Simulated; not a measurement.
Li2IF, ordered on the rocksalt lattice (P4/mmm) with 4 atoms a cell, relaxed with r2SCAN in a PAW code. The symmetry is P4/mmm (No. 123, tetragonal); a = 3.888 Å, c = 5.178 Å in the conventional setting, 19.57 Å³ an atom. Around F lie 6 Li at 2.59–2.75 Å; around Li lie 2 F at 2.59 Å and 4 I at 2.75 Å; around I lie 6 Li at 2.59–2.75 Å; around Li lie 2 I at 2.59 Å and 4 F at 2.75 Å.

The axes x, y and z are those of this cell:
```yaml
crystal:
  lattice:
    - [3.88842, 0.00000, 0.00000]
    - [0.00000, 3.88842, 0.00000]
    - [0.00000, 0.00000, 5.17753]
  atoms:
    - { symbol: F, position: [0.00000, 0.00000, 0.00000] }
    - { symbol: Li, position: [0.00000, 0.00000, 0.50000] }
    - { symbol: I, position: [0.50000, 0.50000, 0.50000] }
    - { symbol: Li, position: [0.50000, 0.50000, 0.00000] }
```

Unstrained: The PBE gap is direct at R: 4.247 eV. r2SCAN gives a direct gap of 4.811 eV at R. The HSE06 gap is direct at R: 5.278 eV. Meshes: PBE 6×6×6, r2SCAN 6×6×6, HSE06 4×4×4. Strains are changes of length per length. After each strain the atoms were relaxed again with r2SCAN within the symmetry that the strain leaves, so tilts or polar shifts that break it weren't tested; points keep the names that they have in the unstrained zone. No spin polarisation. The prototype was imposed, so other structures may be more stable.

Task: Apply uniaxial +2.22 % along x, other directions held. How far does the gap move, against the unstrained cell?

Result: PBE: the gap goes from 4.247 to 4.230 eV (-0.017 eV); it turns from direct (R) to indirect (R → R [(0, 1/2, 1/2)]); least and direct gap lie within 0.04 eV, so its kind isn't settled. r2SCAN: the gap goes from 4.811 to 4.787 eV (-0.024 eV); it turns from direct (R) to indirect (R → R [(0, 1/2, 1/2)]); least and direct gap lie within 0.04 eV, so its kind isn't settled. HSE06: the gap goes from 5.278 to 5.258 eV (-0.020 eV); it turns from direct (R) to indirect (R → R [(0, 1/2, 1/2)]); least and direct gap lie within 0.04 eV, so its kind isn't settled. The r2SCAN energy rises by 1.6 meV an atom.

Spin-orbit coupling is left out, which matters wherever the heavy atoms make up the band edges.

The meshes of the hybrids are coarse, so their gaps aren't converged to the digits shown.

Wall-clock times with 4 atoms in the input: PBE band structure, 3.5 s on 2 threads; PBE single point, 6.9 s on 4 threads; r2SCAN single point (2 runs), 5.2 to 12 s each on 2 to 4 threads; r2SCAN relaxation, 12 s on 2 threads; PBE relaxation, 29 s on 2 threads; HSE06 single point (2 runs), 40 s to 3.1 min each on 2 to 4 threads. They ran on Arm Neoverse V2 (where recorded). Launch command of the longest: `dft run input.yaml --threads 4 --pin off --max-ram 3686MiB --backend cpu --events-out ev --progress --plain --runs-dir out`. The times give a sense of scale, and aren't a controlled comparison. Some hosts were shared, so the times are rough. The program was a development build.
